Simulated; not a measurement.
Computed with DFT PBE, scalar-relativistic, plane waves, PAW. Settings: cutoff 420 eV, Γ-centred meshes spaced at most about 0.3 Å⁻¹, and about 0.25 Å⁻¹ or finer for metals (2π included), Gaussian smearing. No spin polarisation.

Temperature and zero-point effects are left out.

Two forms of La3HfO were relaxed alike.

A.

```
CELL_PARAMETERS angstrom
5.07911 0.00000 0.00000
0.00000 5.07911 0.00000
0.00000 0.00000 5.07911
ATOMIC_POSITIONS crystal
La 0.50000 0.50000 0.00000
La 0.00000 0.50000 0.50000
La 0.50000 0.00000 0.50000
Hf 0.00000 0.00000 0.00000
O 0.50000 0.50000 0.50000
```

B.

```
CELL_PARAMETERS angstrom
3.42643 0.00000 0.00000
0.00000 4.67221 4.54452
0.00000 -4.67221 4.54452
ATOMIC_POSITIONS crystal
La 0.50000 0.11693 0.76600
La 0.50000 0.76600 0.11693
La 0.00000 0.59472 0.59472
Hf 0.50000 0.27550 0.27550
O 0.00000 0.85384 0.85384
```

Question: Which form is favoured at zero pressure, and by what margin per atom?

Answer: A is lower, by 0.34 eV/atom. A has the antiperovskite type, space group Pm-3m (No. 221), 26.2 Å³/atom and no gap on its mesh; B has space group Amm2 (No. 38), 29.1 Å³/atom and no gap. Counting Hf or La atoms around O (for each partner element, those within 1.25 times its shortest distance or 1.15 times the sum of covalent radii, where it is the nearest in units of that sum or under 1.3), A has O 6 and B has O 5. The denser one is the lower, and pressure would at first widen the difference. Both come from invented guesses.

These runs have no spin–orbit coupling, which can matter for Hf. A magnetic state wasn't ruled out in cells without spin, among them Pm-3m, Amm2. Cells relaxed within their symmetry can be saddle points.
